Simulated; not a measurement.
The calculation used DFT PBE, scalar-relativistic, plane waves, PAW. Settings: cutoff 420 eV, Γ-centred meshes spaced at most about 0.3 Å⁻¹, and about 0.25 Å⁻¹ or finer for metals (2π included), Gaussian smearing. No spin polarisation.

All energies are static (0 K, no zero-point motion).

Two forms of NaBe₂ were relaxed alike.

A.

```yaml
crystal:
  lattice:
    - [3.81479, 0.00000, 0.00000]
    - [-1.90740, 3.30371, 0.00000]
    - [0.00000, 0.00000, 4.12754]
  atoms:
    - { symbol: Na, position: [0.00000, 0.00000, 0.00000] }
    - { symbol: Be, position: [0.33333, 0.66667, 0.50000] }
    - { symbol: Be, position: [0.66667, 0.33333, 0.50000] }
```

B.

```yaml
crystal:
  lattice:
    - [2.54159, 0.00000, 0.00000]
    - [-1.27079, 2.20108, 0.00000]
    - [0.00000, 0.00000, 6.89036]
  atoms:
    - { symbol: Na, position: [0.00000, 0.00000, 0.00000] }
    - { symbol: Be, position: [0.33333, 0.66667, 0.37587] }
    - { symbol: Be, position: [0.66667, 0.33333, 0.62413] }
```

Question: Which form is favoured at zero pressure, and by what margin per atom?

Answer: B is lower, by 172 meV/atom. A has the AlB2 type, space group P6/mmm (No. 191), 17.3 Å³/atom and no gap on its mesh; B has Na and Be ordered on fcc sites, space group P-3m1 (No. 164), 12.8 Å³/atom and no gap. Counting all near atoms (those within 1.25 times the shortest distance at each site; a plus sign parts nearer from farther groups), A has Na 12, Be 3 and B has Na 6+6, Be 3+6. The denser one is the lower, and pressure would at first widen the difference. Even the lower one lies +0.67 eV/atom against the reference forms of the elements (uncorrected), so neither is stable at this level. Both come from invented guesses. The lowest form computed isn't among them: it has space group Cmcm (No. 63), 14.4 Å³/atom and lies 0.39 eV/atom below the best shown.

Cells relaxed within their symmetry can be saddle points. Some candidate types were left out of the draw beforehand, so a known form may be missing.
